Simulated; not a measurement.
Theory: DFT PBE, scalar-relativistic, plane waves, PAW. Cutoff 420 eV, Γ-centred meshes of about 0.25 Å⁻¹ or finer for metals and 0.3 Å⁻¹ for insulators (2π included), Gaussian smearing. No spin polarisation.

Structures of LaBe2, relaxed with PBE:

A.

```cif
data_structure
_symmetry_space_group_name_H-M 'Imma'
_symmetry_Int_Tables_number 74
_cell_length_a 4.4341
_cell_length_b 7.2773
_cell_length_c 6.4680
_cell_angle_alpha 90.000
_cell_angle_beta 90.000
_cell_angle_gamma 90.000
_cell_volume 208.71
loop_
_atom_site_label
_atom_site_type_symbol
_atom_site_symmetry_multiplicity
_atom_site_Wyckoff_symbol
_atom_site_fract_x
_atom_site_fract_y
_atom_site_fract_z
_atom_site_occupancy
La1 La 4 e 0.50000 0.75000 0.57176 1
Be1 Be 8 h 0.00000 0.08485 0.65395 1
```

B.

```cif
data_structure
_symmetry_space_group_name_H-M 'P3m1'
_symmetry_Int_Tables_number 156
_cell_length_a 4.1320
_cell_length_b 4.1320
_cell_length_c 8.2458
_cell_angle_alpha 90.000
_cell_angle_beta 90.000
_cell_angle_gamma 120.000
_cell_volume 121.92
loop_
_atom_site_label
_atom_site_type_symbol
_atom_site_symmetry_multiplicity
_atom_site_Wyckoff_symbol
_atom_site_fract_x
_atom_site_fract_y
_atom_site_fract_z
_atom_site_occupancy
La1 La 1 a 0.00000 0.00000 0.72783 1
La2 La 1 b 0.33333 0.66667 0.12469 1
Be1 Be 3 d 0.50040 0.49960 0.45356 1
Be2 Be 1 a 0.00000 0.00000 0.37022 1
```

C.

```cif
data_structure
_symmetry_space_group_name_H-M 'I4_1/amd:1'
_symmetry_Int_Tables_number 141
_cell_length_a 4.1202
_cell_length_b 4.1202
_cell_length_c 13.6785
_cell_angle_alpha 90.000
_cell_angle_beta 90.000
_cell_angle_gamma 90.000
_cell_volume 232.21
loop_
_atom_site_label
_atom_site_type_symbol
_atom_site_symmetry_multiplicity
_atom_site_Wyckoff_symbol
_atom_site_fract_x
_atom_site_fract_y
_atom_site_fract_z
_atom_site_occupancy
La1 La 4 a 0.00000 0.50000 0.25000 1
Be1 Be 8 e 0.50000 0.00000 0.16449 1
```

With PBE the energies per atom relative to A are: B −86 meV, C +77 meV.

Question: Does r2SCAN, as single points on these cells at 500 eV, keep the order?

Answer: The order stays B < A < C.

```json
{"cell": "A", "group": "Imma", "coarse PBE screen (meV/atom, to 10)": "0", "PBE, fine mesh (meV/atom)": "0", "r2SCAN at the PBE cell (meV/atom)": "0", "r2SCAN pressure (GPa)": "0.6", "gap PBE (eV)": "0.00", "gap r2SCAN (eV)": "0.00"}
{"cell": "B", "group": "P3m1", "coarse PBE screen (meV/atom, to 10)": "-80", "PBE, fine mesh (meV/atom)": "-86", "r2SCAN at the PBE cell (meV/atom)": "-73", "r2SCAN pressure (GPa)": "0.6", "gap PBE (eV)": "0.00", "gap r2SCAN (eV)": "0.00"}
{"cell": "C", "group": "I4_1/amd", "coarse PBE screen (meV/atom, to 10)": "80", "PBE, fine mesh (meV/atom)": "77", "r2SCAN at the PBE cell (meV/atom)": "103", "r2SCAN pressure (GPa)": "1.1", "gap PBE (eV)": "0.00", "gap r2SCAN (eV)": "0.00"}
```

Energies count from A, gaps are read on the mesh, and pressure is positive in compression.

Even the lowest cell shown lies +0.07 eV/atom against the elements' standard structures at this level. The zero gap of P3m1 may come from the functional, which often closes small gaps, or the cell may be a true semimetal. With atoms moved at random, A and B came back. C had no clear such test and can be a saddle point.

Wall times, where recorded: r2SCAN single point (3 runs, 6 atoms), 30 to 57 s each on one thread; PBE cell relaxation (3 runs, 6 atoms), 97 s to 3.2 min each on one thread; PBE phonon run, 15 min on 3 threads. They ran on Intel Xeon at 2.7 GHz. Launch command of the longest: `dft run input.yaml --threads 3 --pin off --max-ram 7680MiB --backend cpu --events-out ev --progress --plain --runs-dir out`. Each time covers all that its run computed. The hosts were shared, and the program was a development build.
